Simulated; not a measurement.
Elements on the sites of an ideal fcc lattice, at a guessed lattice constant:

```yaml
crystal:
  lattice:
    - [-5.79294, 3.86196, 1.93098]
    - [5.79294, 3.86196, -1.93098]
    - [-1.93098, -3.86196, -5.79294]
  atoms:
    - { symbol: Cu, position: [0.35000, 0.45000, 0.30000] }
    - { symbol: Cu, position: [0.40000, 0.80000, 0.20000] }
    - { symbol: Rh, position: [0.05000, 0.35000, 0.90000] }
    - { symbol: Rh, position: [0.10000, 0.70000, 0.80000] }
    - { symbol: Rh, position: [0.55000, 0.85000, 0.90000] }
    - { symbol: Rh, position: [0.20000, 0.40000, 0.60000] }
    - { symbol: Rh, position: [0.25000, 0.75000, 0.50000] }
    - { symbol: Rh, position: [0.65000, 0.55000, 0.70000] }
    - { symbol: Rh, position: [0.70000, 0.90000, 0.60000] }
    - { symbol: Rh, position: [0.30000, 0.10000, 0.40000] }
    - { symbol: Rh, position: [0.75000, 0.25000, 0.50000] }
    - { symbol: Rh, position: [0.80000, 0.60000, 0.40000] }
    - { symbol: Rh, position: [0.85000, 0.95000, 0.30000] }
    - { symbol: Rh, position: [0.45000, 0.15000, 0.10000] }
    - { symbol: Rh, position: [0.50000, 0.50000, 0.00000] }
    - { symbol: Rh, position: [0.90000, 0.30000, 0.20000] }
    - { symbol: Rh, position: [0.95000, 0.65000, 0.10000] }
    - { symbol: Au, position: [0.15000, 0.05000, 0.70000] }
    - { symbol: Au, position: [0.60000, 0.20000, 0.80000] }
    - { symbol: Au, position: [0.00000, 0.00000, 0.00000] }
```

Cell and atoms were relaxed without symmetry on coarser meshes and computed once more. Method: DFT PBEsol, scalar-relativistic, plane waves, PAW.

Plane waves to 420 eV, a k mesh through Γ of 6×6×6 on the computed 20-atom cell and Gaussian smearing (0.10 eV); no spin polarisation.

The relaxation ran on 2×2×2 (shifted) and then 4×4×4 k points with a smearing of 0.1 eV, from sites shaken by 0.02 Å.

**Question.** What does the relaxation give?

**Answer.** A volume of 13.86 Å³/atom and no gap on the mesh. It lies 0.10 eV/atom above the elements' standard states (static lattices, no corrections for gases). The atoms leave their sites by 0.06 Å (root mean square) and 0.09 Å at most, and the cell stretches by up to 0.2 % at fixed volume.

```xyz
20
Lattice="-5.7151 3.8095 1.8958 5.7182 3.8182 -1.9039 -1.9144 -3.8086 -5.7174" Properties=species:S:1:pos:R:3 pbc="T T T"
Cu    0.0127    1.9412   -1.8928
Cu    1.8980    3.7967   -1.9292
Rh    0.0098   -1.8225   -5.7542
Rh    1.8432   -0.0013   -5.6955
Rh   -0.0194    1.8521   -5.7301
Rh    0.0057    0.0488   -3.7929
Rh    1.8711    1.9037   -3.7572
Rh   -1.8852    1.9119   -3.7862
Rh    0.0208    3.7734   -3.7456
Rh   -1.9181    0.0391   -1.9036
Rh   -3.8260    1.9351   -1.8960
Rh   -1.8936    3.7824   -1.9059
Rh    0.0317    5.6852   -1.9233
Rh   -1.9907    1.8916   -0.0508
Rh    0.0211    3.8469   -0.0651
Rh   -3.8018    3.8319   -0.0660
Rh   -1.9300    5.7397   -0.0361
Au   -1.9069   -1.8955   -3.8111
Au   -3.8568    0.0148   -3.8254
Au    0.0112    0.0176   -0.0363
```

The final mesh leaves forces up to 0.04 eV/Å and stresses up to 0.4 GPa: the relaxation ran on a coarser mesh, so the cell's shape, its bonds and its energy belong partly to that mesh.

Spin-orbit coupling is left out, which matters for the bands of heavy elements.

Cost: 2 runs of about 12 core-minutes in all (earlier runs that led there not counted), on Intel Xeon 6975P-C (Granite Rapids) (shared hosts).